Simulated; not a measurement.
# WO3: the cost of one run

Method: DFT, PBE, plane-wave PAW, default files, scalar-relativistic, frozen cores.

### 1 Starting point

Symmetry: P4/nmm, No. 129, tetragonal system. The conventional cell has a = 5.558 Å, b = 5.558 Å, c = 3.745 Å, α = 90.00°, β = 90.00°, γ = 90.00°. W (site symmetry 4mm) is surrounded by 6 O at 1.68 to 2.06 Å. Around O (site symmetry 4mm) lie 2 W at 1.68 to 2.06 Å. Around O (site symmetry 2/m) lie 2 W at 1.98 Å.

Coordinates:

```cif
data_structure
_symmetry_space_group_name_H-M 'P 1'
_symmetry_Int_Tables_number 1
_cell_length_a 5.5580
_cell_length_b 5.5580
_cell_length_c 3.7450
_cell_angle_alpha 90.000
_cell_angle_beta 90.000
_cell_angle_gamma 90.000
_cell_volume 115.69
loop_
_atom_site_label
_atom_site_type_symbol
_atom_site_fract_x
_atom_site_fract_y
_atom_site_fract_z
_atom_site_occupancy
W1 W 0.50000 0.00000 0.92710 1
W2 W 0.00000 0.50000 0.07290 1
O1 O 0.50000 0.00000 0.47800 1
O2 O 0.00000 0.50000 0.52200 1
O3 O 0.25000 0.75000 0.00000 1
O4 O 0.75000 0.75000 0.00000 1
O5 O 0.75000 0.25000 0.00000 1
O6 O 0.25000 0.25000 0.00000 1
```

The earlier run gave: gap on the mesh 0.41 eV, largest force 4.325 eV/Å, pressure -2.0 GPa.

Like atoms gathered into sites:

| site | atoms | first shell | V_zz (10²¹ V/m²) | η | C_Q (MHz) |
| --- | --- | --- | --- | --- | --- |
| W | 1, 2 | 6 O at 1.68–2.06 Å | -28.7 | 0.00 | – |
| O3 | 3, 4 | 2 W at 1.68–2.06 Å, angle 180° | -0.56 | 0.00 | 0.345 (¹⁷O) |
| O5 | 5, 6, 7, 8 | 2 W at 1.98 Å, angle 180° | 6.75 | 0.52 | -4.17 (¹⁷O) |

Conventions: |V_zz| ≥ |V_yy| ≥ |V_xx|, η = (V_xx − V_yy)/V_zz, C_Q = eQV_zz/h. Quadrupole moments are those of Pyykkö's year-2017 table. A dash under C_Q marks elements without a common quadrupolar isotope.

### 2 Z stretched by -1 %, ions relaxed

File input.yaml:

```yaml
crystal:
  lattice:
    - [5.558, 0.0, 0.0]
    - [0.0, 5.558, 0.0]
    - [0.0, 0.0, 3.70755]
  atoms:
    - { symbol: W, position: [0.5, 0.0, 0.9934810621] }
    - { symbol: W, position: [0.0, 0.5, 0.0065189379] }
    - { symbol: O, position: [0.5, 0.0, 0.4988933512] }
    - { symbol: O, position: [0.0, 0.5, 0.5011066488] }
    - { symbol: O, position: [0.25, 0.75, 0.0] }
    - { symbol: O, position: [0.75, 0.75, 0.0] }
    - { symbol: O, position: [0.75, 0.25, 0.0] }
    - { symbol: O, position: [0.25, 0.25, 0.0] }
kpoints:
  mp_grid: { grid: [6, 6, 8] }
scf:
  occupations: { method: fermi_dirac, width: 0.02 }
hamiltonian:
  xc: pbe
  pseudopotentials: { kind: paw, frozen_core: stored }
output:
  forces: true
  stress: true
  populations: true
  efg: { quadrupole_moments_barn: { O: -0.02558 } }
  write_density: true
  write_potential: true
  elf: true
  volumetric_format: npy
relax:
  f_tol: 0.02
  max_steps: 60
```

Launch:

```console
$ dft run input.yaml --threads 1 --pin off --max-ram 3072MiB --backend cpu --events-out ev --progress --plain --runs-dir out
```

What time and memory should one allow on 1 thread of Intel Xeon at 2.50GHz (Skylake/Cascade Lake), shared host?

About 74 s, with a peak of 0.51 GiB.
